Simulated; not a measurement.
Method: DFT PBE, scalar-relativistic, plane waves, PAW, and for the lanthanide a 4f-in-core norm-conserving potential. Settings: cutoff 690 eV, Γ-centred meshes spaced at most about 0.3 Å⁻¹, and about 0.25 Å⁻¹ or finer for metals (2π included), Gaussian smearing. No spin polarisation in the final relaxations.

All energies are static (0 K, no zero-point motion). All come from trial cells, and lower structures may exist.

**Question.** These unrelaxed guesses for Ho2C are each relaxed within their symmetry. Order them by the energy at which they end, lowest first.
1.

```xyz
3
Lattice="0.0000 3.0193 3.0193 3.0193 0.0000 3.0193 3.0193 3.0193 0.0000" Properties=species:S:1:pos:R:3 pbc="T T T"
Ho    1.5097    1.5097    1.5097
Ho    4.5290    4.5290    4.5290
C     0.0000    0.0000    0.0000
```

2.

```xyz
6
Lattice="5.7850 0.0000 0.0000 0.0000 5.7850 0.0000 0.0000 0.0000 3.5463" Properties=species:S:1:pos:R:3 pbc="T T T"
Ho    4.6107    1.1743    1.7731
Ho    4.0668    4.0668    0.0000
Ho    1.1743    4.6107    1.7731
Ho    1.7182    1.7182    0.0000
C     2.8925    2.8925    1.7731
C     0.0000    0.0000    0.0000
```

3.

```xyz
3
Lattice="2.6976 0.0000 0.0000 -1.3488 2.3362 0.0000 0.0000 0.0000 13.1695" Properties=species:S:1:pos:R:3 pbc="T T T"
Ho    0.0000    1.5575   11.8108
Ho    0.0000    1.5575    1.3587
C     0.0000    0.0000    0.0000
```

**Answer.** 2 (ends in P4_2/mnm, anti-rutile type, 0 meV/atom), 3 (ends in P-6m2, 240 meV/atom), 1 (ends in Fm-3m, anti-fluorite type, 0.31 eV/atom).

Cells relaxed within their symmetry can be saddle points. Some types were kept out of the candidates beforehand, so the set may lack a known form.

The lanthanide is trivalent by construction, without f bands, f moments or other valences.

Timing: 3 of the runs behind this (PBE cell relaxation; inputs of 3 to 6 atoms) took 48 s to 3 min of wall time each, on one thread of Arm Neoverse V2. Launch command: `dft run input.yaml --threads 1 --pin off --max-ram 2560MiB --backend cpu --events-out ev --progress --plain --runs-dir out`. The hosts were shared with other jobs. The program was a development build.
